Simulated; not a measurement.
Elements on the sites of an ideal rock salt lattice, at a guessed lattice constant:

```xyz
24
Lattice="-5.3623 -5.3623 0.0000 0.0000 5.3623 5.3623 -5.3623 5.3623 -5.3623" Properties=species:S:1:pos:R:3 pbc="T T T"
Ag   -5.3623    2.6812   -2.6811
Ag   -8.0434    2.6812    0.0000
Ag   -2.6811    5.3622    2.6811
Sn   -5.3623   -0.0001    0.0000
Sn    0.0000    2.6811    2.6811
Te   -5.3623    5.3622   -2.6811
Te   -8.0434    2.6811   -2.6811
Te   -5.3623    2.6811    0.0000
Te   -2.6811    5.3623    0.0000
Te   -2.6811    2.6812    2.6811
Te   -5.3623    0.0001    2.6811
Te   -5.3623    8.0433    0.0000
Te   -8.0434    5.3622    0.0000
Te   -5.3623    0.0000   -2.6811
Te   -2.6811    2.6811   -2.6811
Te   -2.6811    0.0001    0.0000
Te   -5.3623   -2.6811    0.0000
Pb   -2.6811   -2.6811    0.0000
Pb    0.0000    0.0000    0.0000
Pb   -2.6811    0.0000    2.6811
Pb   -5.3623    5.3623    0.0000
Pb   -5.3623    2.6811    2.6811
Bi   -8.0434    0.0001   -2.6811
Bi   -2.6811    2.6811    0.0000
```

Cell and atoms were relaxed without symmetry on coarser meshes and computed once more. Method: DFT PBEsol, scalar-relativistic, plane waves, PAW.

Settings: cutoff 420 eV, Γ-centred mesh 5×5×3 on the computed 24-atom cell, Gaussian smearing of 0.10 eV; no spin polarisation.

The relaxation ran on 2×2×2 (shifted) and then 3×3×2 k points with a smearing of 0.1 eV, from sites shaken by 0.02 Å.

Task: What does the relaxation give?

Result: A volume of 30.24 Å³/atom and no gap on the mesh. It lies 0.22 eV/atom below the elements' standard states (static lattices, no corrections for gases). The atoms leave their sites by 0.14 Å (root mean square) and 0.21 Å at most, and the cell stretches by up to 0.6 % at fixed volume.

```
CELL_PARAMETERS angstrom
-6.22877 -6.20244 0.03433
-0.03744 6.20574 6.23238
-6.22433 6.23253 -6.22153
ATOMIC_POSITIONS crystal
Ag 0.33337 0.16822 0.66919
Ag 0.83661 0.66617 0.66562
Ag 0.16745 0.83173 0.33538
Sn 0.66650 0.33359 0.33514
Sn 0.99964 0.50368 0.98579
Te 0.16954 0.32431 0.82549
Te 0.66663 0.34274 0.81679
Te 0.50412 0.48800 0.50918
Te 0.99343 0.51385 0.49865
Te 0.31914 0.66942 0.17342
Te 0.84637 0.66437 0.17400
Te 0.15758 0.83676 0.82072
Te 0.67852 0.82710 0.82115
Te 0.48499 0.00999 0.50339
Te 0.01780 0.99230 0.50600
Te 0.33006 0.15443 0.18106
Te 0.83556 0.17643 0.16773
Pb 0.50115 0.99977 0.98285
Pb 0.00027 0.99915 0.00434
Pb 0.50004 0.50025 0.01637
Pb 0.33362 0.66719 0.66483
Pb 0.66659 0.83326 0.34477
Bi 0.83306 0.16678 0.65813
Bi 0.16819 0.33221 0.34383
```

Spin-orbit coupling is left out, which matters for the bands of heavy elements.

Cost: 2 runs of about 29 core-minutes in all (earlier runs that led there not counted), on Intel Xeon Platinum 8488C (Sapphire Rapids) (shared hosts).